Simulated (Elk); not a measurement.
Os (bcc type) with the speed of light scaled

```yaml
crystal:
  lattice:
    - [-1.50737, 1.50737, 1.50737]
    - [1.50737, -1.50737, 1.50737]
    - [1.50737, 1.50737, -1.50737]
  atoms:
    - { symbol: Os, position: [0.00000, 0.00000, 0.00000] }
```

This is a prototype cell at a chosen volume, and whether it is the ground state is a separate question.

Level of theory: DFT with LDA, scalar-relativistic, in Elk 11.2.3 (with local patches); a Γ-centred 18×18×18 k mesh, Fermi–Dirac smearing of 0.082 eV, R·Kmax = 7.5, lmax = 8, sphere radii Os 2.34 bohr, no spin polarisation. all-electron APW+lo with Dirac cores.

Spin–orbit coupling is left out of the bands (the Dirac cores keep it), which matters for the heavy atoms. Elk's basis wasn't converged run by run.

The speed of light is multiplied by the factor in the first column at a fixed cell: 100 is the non-relativistic limit, and factors under 1 make relativity stronger than in nature. Core levels are depths below the Fermi level (valence top where gapped); d and s states are counted within 12 eV under the Fermi level.

| c/c0 | N(EF), interpolated DOS (states/eV/atom) | Os 4s (eV) | Os 4p splitting (eV) | centre of filled d (eV) | filled s in the sphere (e) | sphere electrons − Z, Os |
| --- | --- | --- | --- | --- | --- | --- |
| 0.8 | 1.09 | 708.4 | 145.03 | ? | 0.49 | ? |
| 1 | 1.23 | 624.5 | 78.60 | -3.72 | 0.40 | -2.137 |
| 3 | 1.41 | 529.4 | 7.01 | -3.50 | 0.29 | -2.042 |
| 5 | ? | 523.1 | 2.48 | -3.49 | 0.28 | -2.033 |
| 100 | 1.43 | 519.7 | 0.01 | -3.48 | 0.28 | -2.028 |

(1) What belongs in the row "5", column "N(EF), interpolated DOS (states/eV/atom)"?

(2) What belongs in the row "0.8", column "centre of filled d (eV)"?

(3) Give the missing entry: row "0.8", column "sphere electrons − Z, Os".

Answers

(1) 1.42.

(2) -3.86.

(3) -2.173.

Run times: 5 timed runs behind this took 39 to 41 s of wall time each (median 40 s), on one thread of Arm Neoverse V1. Launch command: `OMP_NUM_THREADS=1 elk`. The hosts were shared with other jobs, which can slow a run.
